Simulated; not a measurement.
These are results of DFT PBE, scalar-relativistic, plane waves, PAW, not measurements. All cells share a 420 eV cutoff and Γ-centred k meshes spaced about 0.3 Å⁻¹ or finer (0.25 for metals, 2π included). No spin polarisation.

These are static total energies at zero pressure.

Two forms of NbSe2I were relaxed alike.

A.

Space group P-3m1 (No. 164). a = 3.473 Å, b = 3.473 Å, c = 11.055 Å, α = 90.00°, β = 90.00°, γ = 120.00°
```tsv
atom	site	symmetry	x	y	z
Nb	1a	-3m.	0.0000	0.0000	0.0000
Se	2d	3m.	0.3333	0.6667	0.1515
I	1b	-3m.	0.0000	0.0000	0.5000
```

B.

Space group P3m1 (No. 156). a = 3.475 Å, b = 3.475 Å, c = 11.349 Å, α = 90.00°, β = 90.00°, γ = 120.00°
```tsv
atom	site	symmetry	x	y	z
Nb	1a	3m.	0.0000	0.0000	0.9749
Se	1b	3m.	0.3333	0.6667	0.8273
Se	1c	3m.	0.6667	0.3333	0.1222
I	1b	3m.	0.3333	0.6667	0.4456
```

Question: Which would you expect to be lower, and how large is the difference?

Answer: They are level within the accuracy (under 1 meV/atom apart). A has space group P-3m1 (No. 164), 28.9 Å³/atom and no gap on its mesh; B has space group P3m1 (No. 156), 29.7 Å³/atom and no gap. Counting I or Se atoms around Nb (for each partner element, those within 1.25 times its shortest distance or 1.15 times the sum of covalent radii, where it is the nearest in units of that sum or under 1.3), A and B both have Nb 6. Both come from trial cells of a structure search, whose lowest cell (Cmcm, 28.1 Å³/atom) lies 80 meV/atom below the lower of the two.

For metals, differences of a few meV/atom aren't resolved. No dispersion correction is applied, so the spacing and binding between layers, chains or molecules are poorly described (P-3m1, P3m1), and this can change margins and order among such cells. These runs have no spin–orbit coupling, which can matter for I. Cells relaxed within their symmetry can be saddle points. Some types were kept out of the candidates beforehand, so the set may lack a known form.

Cost: 3 of the runs behind this (PBE cell relaxation; inputs of 4 to 8 atoms) took 2.2 to 4.8 min of wall time each, on one thread of Arm Neoverse V2. Launch command: `dft run input.yaml --threads 1 --pin off --max-ram 2560MiB --backend cpu --events-out ev --progress --plain --runs-dir out`. The hosts were shared with other jobs. The program was a development build.
